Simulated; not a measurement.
(110) slab of zincblende GaN, 17.5 Å thick as cut, bare faces

PAW, plane waves, no spin–orbit coupling unless named; atoms relaxed with PBEsol, the curve by HSE06. The curve holds the local part of the PAW potentials, so its shape inside matter depends on the files.

```
Ga N
1.0
     2.24906   -2.24906    0.00000
     0.00000    0.00000    4.49812
   -21.56222  -21.56222    0.00000
Ga N
12 12
Cartesian
  -11.3509 -15.8464 0.0198
  -6.8508 -11.3457 0.0162
  -2.5006 -6.9949 4.2924
  -13.6311 -18.1267 0.0069
  -9.0988 -13.5940 0.0168
  -4.6106 -9.1053 0.0124
  -15.6967 -17.9435 2.0432
  -11.3464 -13.5927 2.2652
  -6.8463 -9.0920 2.2690
  -13.5866 -15.8330 2.2614
  -9.0983 -11.3443 2.2659
  -4.5663 -6.8118 2.2560
  -14.7438 -19.2396 1.1425
  -10.2228 -14.7182 1.1411
  -5.7263 -10.2211 1.1433
  -12.4756 -16.9711 1.1354
  -7.9742 -12.4692 1.1416
  -3.4686 -7.9631 1.1538
  -14.7286 -16.9752 3.4028
  -10.2230 -12.4692 3.3906
  -5.7214 -7.9670 3.3845
  -12.4708 -14.7172 3.3922
  -7.9743 -10.2201 3.3903
  -3.4535 -5.6988 3.3916
```

Planar mean of the electrostatic potential energy along the normal, from the vacuum level:

z (Å), v (eV) and a bar:
```
     0.00       0.00 ##############################
     0.28       0.00 ##############################
     0.71       0.00 ##############################
     0.99       0.00 ##############################
     1.41       0.00 ##############################
     1.69       0.00 ##############################
     1.98       0.00 ##############################
     2.40       0.00 ##############################
     2.68       0.00 ##############################
     3.11       0.00 ##############################
     3.39       0.00 ##############################
     3.67       0.00 ##############################
     4.09      -0.02 ##############################
     4.38      -0.04 ##############################
     4.66      -0.09 ##############################
     5.08      -0.33 #############################
     5.36      -0.79 ############################
     5.79      -3.04 #######################
     6.07      -7.38 #############
     6.35     -11.26 ####
     6.78     -11.35 ####
     7.06      -9.33 #########
     7.48      -9.76 ########
     7.76     -11.87 ###
     8.05     -13.24 
     8.47     -10.25 #######
     8.75      -7.28 ##############
     9.04      -7.45 #############
     9.46     -11.90 ###
     9.74     -12.85 #
    10.16      -9.36 #########
    10.45      -7.46 #############
    10.73      -8.72 ##########
    11.15     -12.69 #
    11.44     -12.47 ##
    11.86      -8.27 ###########
    12.14      -7.39 #############
    12.42      -9.74 ########
    12.85     -12.96 #
    13.13     -11.66 ####
    13.55      -7.60 #############
    13.84      -8.01 ############
    14.12     -10.92 #####
    14.54     -12.83 #
    14.82     -10.59 ######
    15.25      -7.32 #############
    15.53      -8.95 ##########
    15.81     -11.92 ###
    16.24     -12.28 ##
    16.52      -9.44 #########
    16.80      -7.37 #############
    17.22     -10.10 #######
    17.51     -12.63 #
    17.93     -11.36 ####
    18.21      -8.34 ###########
    18.49      -7.37 #############
    18.92     -11.22 #####
    19.20     -12.97 #
    19.62     -10.32 #######
    19.91      -7.73 ############
    20.19      -8.01 ############
    20.61     -12.12 ###
    20.89     -12.79 #
    21.18     -10.55 ######
    21.60      -6.87 ##############
    21.88      -8.48 ###########
    22.31     -12.85 #
    22.59     -12.89 #
    22.87     -10.77 ######
    23.29      -8.95 ##########
    23.58     -10.22 #######
    24.00     -12.11 ###
    24.28      -9.73 ########
    24.56      -5.14 ##################
    24.99      -1.26 ###########################
    25.27      -0.53 #############################
    25.69      -0.15 ##############################
    25.98      -0.06 ##############################
    26.26      -0.03 ##############################
    26.68      -0.01 ##############################
    26.96       0.00 ##############################
    27.39       0.00 ##############################
    27.67       0.00 ##############################
    27.95       0.00 ##############################
    28.38       0.00 ##############################
    28.66       0.00 ##############################
    28.94       0.00 ##############################
    29.36       0.00 ##############################
    29.65       0.00 ##############################
    30.07       0.00 ##############################
    30.35       0.00 ##############################
```

(1) How far below the vacuum level do the top filled and the lowest empty level lie, by each functional?

## Answers

(1) PBEsol: 5.81 and 4.26 eV (gap 1.55 eV, a 6×4×1 mesh); HSE06: 6.46 and 3.64 eV (gap 2.82 eV, a 4×3×1 mesh); r²SCAN: 5.98 and 4.01 eV (gap 1.97 eV, a 4×3×1 mesh). Either level can be a surface state and not a band edge of the crystal.

Wall-clock times: PBEsol single point (2 atoms), 0.5 s on 7 threads; r2SCAN single point (2 runs, 2 to 24 atoms), 1 to 2.3 s each on 7 to 8 threads, plus one NVIDIA GB200 GPU for one of the runs; PBEsol relaxation (24 atoms), 4.8 s on one NVIDIA GB200 GPU, with 8 threads; HSE06 single point (2 runs, 2 to 24 atoms), 13 s to 2 min each on 7 to 8 threads, plus one NVIDIA GB200 GPU for one of the runs. They ran on 7 to 8 threads of Arm Neoverse V2, plus one NVIDIA GB200 GPU for 3 of the runs. Each time covers all that its run computed. The hosts were shared with other jobs. The program was a development build.
